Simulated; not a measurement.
## All-electron DFT: Nb

This is Nb placed on the sites of the diamond structure (one element), then sheared and rattled.

PBE on LAPW, all electrons: scalar relativity, no spin–orbit coupling, point nuclei. k-points 2×2×2 (half-step shift), Fermi–Dirac smearing of 0.15 eV. The mesh is coarse, so the numbers hold for this sampling and aren't converged over the zone. In metals such a mesh can move stress, forces and moments by their own size. On this fcc-type cell the shift lowers the mesh's symmetry. The run is spin-unpolarised.

```xyz
2
Lattice="-3.1059 -0.0982 2.9939 0.0697 2.9963 2.9654 -3.0221 2.9410 -0.0144" Properties=species:S:1:pos:R:3 pbc="T T T"
Nb   -3.1386    0.5128    3.2987
Nb   -4.5094    1.9770    4.7769
```

Forces (eV/Å): Nb1 (-0.096, -0.607, -0.965); Nb2 (0.096, 0.607, 0.965).

Stress (GPa; xx, yy, zz, yz, xz, xy; compression positive): -1.91, -1.95, -1.28, 4.14, -2.15, -2.50.

The all-electron E − TS, for this scheme is -207888.993 eV, the pressure is -1.71 GPa and the largest force is 1.144 eV/Å.

(1) Repeat with r2SCAN by all-electron PAW datasets generated for the cell without frozen cores, scalar-relativistic, point nucleus.

(2) Repeat with LDA (PW92) by all-electron full-potential LAPW, scalar-relativistic, point nucleus.

Answers

(1) Compared with PBE, the pressure falls by 1.31 GPa to -3.02 GPa, and the forces move by 0.268 eV/Å (r.m.s. over the atoms).

Forces (eV/Å): Nb1 (-0.364, -0.599, -0.953); Nb2 (0.364, 0.599, 0.953).

(2) Beside PBE, the pressure goes down by 4.94 GPa to -6.65 GPa, and the forces move by 0.074 eV/Å (r.m.s. over the atoms).

Forces in eV/Å:
```
Nb1  -0.105 -0.600 -0.892
Nb2   0.105  0.600  0.892
```
